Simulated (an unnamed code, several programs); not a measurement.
Ba2SO as one 4-atom ordering (P4/mmm) on the rocksalt lattice, relaxed with r2SCAN in the unnamed code (plane waves, PAW): space group P4/mmm (No. 123), tetragonal; conventional cell a = 4.293 Å, c = 6.078 Å, 28.00 Å³ an atom. O has 6 Ba at 3.04 Å; Ba has 4 S at 3.04 Å and 2 O at 3.04 Å; S has 6 Ba at 3.04 Å; Ba has 4 O at 3.04 Å and 2 S at 3.04 Å. The cell was then scaled with its shape and fractional coordinates held, which makes it stiffer than a relaxed compression. The structure was generated, not taken from experiment, and needn't be the ground state; spin polarisation is off.

```
V (Å³/atom)  E (meV/atom)
     26.322         18.44
     27.162          4.34
     28.002          0.00
     29.682         14.94
```

(1) Pass a cubic E = c₀ + c₁u + c₂u² + c₃u³, with u = V − 27.792 Å³, through these points.

(2) Where is the minimum, and what bulk modulus follows?

(3) Predict the energy and the pressure at the withheld volume, 28.842 Å³.

Answers

(1) c₀ = 0.25, c₁ = -2.455, c₂ = 6.164, c₃ = -0.3979 (meV and Å³).

(2) dE/du = 0 at u = +0.203, so V₀ = 28.00 Å³. B = V₀ d²E/dV² = 28.00 × (2c₂ + 6c₃u) = 28.00 × 11.843 = 332 meV/Å³, and 1 meV/Å³ is 0.16022 GPa: 53 GPa. A third-order Birch-Murnaghan fit to all five points gives 28.00 Å³ and 53 GPa.

(3) With u = +1.050: E ≈ 4.01 meV and P = −dE/dV ≈ -1.47 GPa. The run gives 3.95 meV and, from its stress, -1.46 GPa.

Time and hardware: 5 of the runs behind this (r2SCAN single point; inputs of 4 atoms) took 6.1 to 6.6 s of wall time each (median 6.4 s), on 2 threads of Arm Neoverse V1. Launch command: `dft run input.yaml --threads 2 --pin off --max-ram 2764MiB --backend cpu --events-out ev --progress --plain --runs-dir out`. The hosts were shared, and the unnamed code was a development build.
